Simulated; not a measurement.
The calculation used DFT PBE, scalar-relativistic, plane waves, PAW. All cells share a 420 eV cutoff and Γ-centred k meshes spaced at most about 0.3 Å⁻¹ (about 0.25 or finer for metals, 2π included). Cells run with spin keep no moment; the others have no spin polarisation.

These are static total energies at zero pressure.

**Question.** Order these relaxed structures of TiSi3N4 by energy, lowest first, with the energy over the lowest of them.
A.

```cif
data_structure
_symmetry_space_group_name_H-M 'Pm-3m'
_symmetry_Int_Tables_number 221
_cell_length_a 4.2273
_cell_length_b 4.2273
_cell_length_c 4.2273
_cell_angle_alpha 90.000
_cell_angle_beta 90.000
_cell_angle_gamma 90.000
_cell_volume 75.54
loop_
_atom_site_label
_atom_site_type_symbol
_atom_site_symmetry_multiplicity
_atom_site_Wyckoff_symbol
_atom_site_fract_x
_atom_site_fract_y
_atom_site_fract_z
_atom_site_occupancy
Ti1 Ti 1 a 0.00000 0.00000 0.00000 1
Si1 Si 3 c 0.50000 0.00000 0.50000 1
N1 N 1 b 0.50000 0.50000 0.50000 1
N2 N 3 d 0.00000 0.50000 0.00000 1
```

B.

```cif
data_structure
_symmetry_space_group_name_H-M 'Pm'
_symmetry_Int_Tables_number 6
_cell_length_a 4.7092
_cell_length_b 2.9117
_cell_length_c 6.5410
_cell_angle_alpha 90.000
_cell_angle_beta 100.289
_cell_angle_gamma 90.000
_cell_volume 88.25
loop_
_atom_site_label
_atom_site_type_symbol
_atom_site_symmetry_multiplicity
_atom_site_Wyckoff_symbol
_atom_site_fract_x
_atom_site_fract_y
_atom_site_fract_z
_atom_site_occupancy
Ti1 Ti 1 a 0.93376 0.00000 0.05516 1
Si1 Si 1 b 0.97619 0.50000 0.58518 1
Si2 Si 1 b 0.46056 0.50000 0.97677 1
Si3 Si 1 a 0.43756 0.00000 0.41450 1
N1 N 1 b 0.60246 0.50000 0.51592 1
N2 N 1 a 0.41516 0.00000 0.14798 1
N3 N 1 a 0.08034 0.00000 0.45796 1
N4 N 1 b 0.09398 0.50000 0.84653 1
```

**Answer.** B (0 meV/atom), A (735 meV/atom). Forms: B Pm; A Pm-3m. Counting N atoms around Si and Ti (those within 1.25 times the shortest such distance or 1.15 times the sum of covalent radii; a plus sign parts nearer from farther groups; a slash parts the counts of unlike sites): B has Ti 3+2, Si 3/4; A has Ti 6, Si 6. Origin: A, invented; B, invented, then shaken at random and relaxed again. Shaken at random and relaxed again, A falls into B, 0.73 eV/atom lower, so it is a saddle point or a shallow minimum.

Cells without such a test can be saddle points. Some candidate types were left out of the draw beforehand, so a known form may be missing.
